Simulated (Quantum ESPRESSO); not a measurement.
## TiMo: band structure with PBE

The system is TiMo.

```
Ti Mo
1.0
     3.16491    0.00000    0.00000
     0.00000    3.16491    0.00000
     0.00000    0.00000    3.16491
Ti Mo
1 1
Direct
  0.50000 0.50000 0.50000
  0.00000 0.00000 0.00000
```

The cell was built by a generator and needn't be a form met in nature.

- Program: Quantum ESPRESSO 7.5
- Task: band structure
- Functional: PBE
- Potentials or basis: PseudoDojo 0.4 FR PBE standard
- Cutoff: 1143 eV
- Density cutoff: 4572 eV
- k mesh: 8 × 8 × 8
- Occupations: fermi-dirac, width 0.05 eV
- Spin: no spin polarisation
- Mixing beta: 0.5
- Most SCF iterations: 120
- SCF threshold: 4e-10 Ry

| Quantity | Value |
| --- | --- |
| Pressure | 0.3 GPa |
| Band gap on the k mesh | none (metal or under the smearing width) |

Levels at the corners of the path, in eV from the Fermi level:
```tsv
point	band 10	band 11	band 12	band 13	band 14	band 15
Γ	-3.51	-3.51	0.36	0.36	0.36	2.93
X	-2.20	-1.62	-0.05	0.28	0.28	1.52
M	-3.36	-1.45	-1.45	1.96	1.96	2.80
Γ	-3.51	-3.51	0.36	0.36	0.36	2.93
R	-1.97	-1.97	-0.30	-0.30	-0.30	3.31
X	-2.20	-1.62	-0.05	0.28	0.28	1.52
M	-3.36	-1.45	-1.45	1.96	1.96	2.80
R	-1.97	-1.97	-0.30	-0.30	-0.30	3.31
```

Wall time 34 s on 1 thread of Intel(R) Xeon(R) 6975P-C (Granite Rapids) (shared host), peak memory 0.09 GiB.

Caveat: fully relativistic files were averaged, which shifts levels by up to tenths of an eV against scalar-relativistic files.
